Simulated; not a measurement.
The elements of this relaxed trial crystal are hidden behind letters.

```
lattice vectors (Å)
   4.6222    0.0000    0.0000
   0.0000    4.6222    0.0000
   0.0000    0.0000   19.6900
fractional positions
X 0.5000 0.5000 0.0000
Z 0.0000 0.0000 0.8413
Z 0.0000 0.0000 0.1587
Z 0.5000 0.5000 0.3294
Z 0.0000 0.0000 0.5000
Z 0.5000 0.5000 0.6706
Q 0.5000 0.0000 0.0730
Q 0.0000 0.5000 0.2440
Q 0.5000 0.0000 0.4147
Q 0.0000 0.5000 0.5853
Q 0.5000 0.0000 0.7560
Q 0.0000 0.5000 0.9270
```

These are results of an electronic-structure code, DFT PBE, scalar-relativistic, plane waves, PAW, not measurements. Cutoff 420 eV, Γ-centred 6×6×2 mesh (12-atom cell), Gaussian smearing of 0.02 eV, no spin polarisation.

```
Space group                               : P-4m2 (No. 115)
Conventional cell                         : a = 4.622 Å, c = 19.690 Å
Volume per atom                           : 35.06 Å³
Density                                   : 5.50 g/cm³
Energy over the elements                  : −0.458 eV/atom
Gap on the 6×6×2 mesh of the 12-atom cell : 0.62 eV
```

Energies are uncorrected and count from the elements' standard states at the same level.

Question: X is a d-block element of period 4, Z is a d-block element of period 5 and Q is a p-block element of period 5. Which elements are they?

Answer: X = Zn, Z = Cd, Q = Te, so the formula is ZnCd5Te6. Density times volume gives a mean mass of 5.50 × 35.06/1.6605 = 116.1 u per atom, and this set has 116.1 u. Zn is surrounded by 4 Te at 2.72 Å; Cd on a site of symmetry 2mm is surrounded by 4 Te at 2.86 Å; Te on its first site is surrounded by 2 Zn at 2.72 Å and 2 Cd at 2.86 Å; 4 more sites not described. Other sets within the hints have nearly the same mass, so mass alone doesn't settle it; this one was computed.

Spin–orbit coupling, which can matter for Te, is left out. Kohn–Sham gaps at this level usually fall short of measured ones. The missing spin–orbit coupling can work the other way here. Symmetry constrained the relaxation, so the result can be a saddle point.

Wall time of the runs with 12 atoms in the input, where recorded: PBE single point, 8.9 s; PBE cell relaxation (2 runs), 76 s to 3.3 min each. They ran on one thread of Intel Xeon 6975P-C (Granite Rapids). Launch command: `dft run input.yaml --threads 1 --pin off --max-ram 2560MiB --backend cpu --events-out ev --progress --plain --runs-dir out`. The times give a sense of scale, and aren't a controlled comparison. The hosts were shared, so the times are rough. The program was a development build.
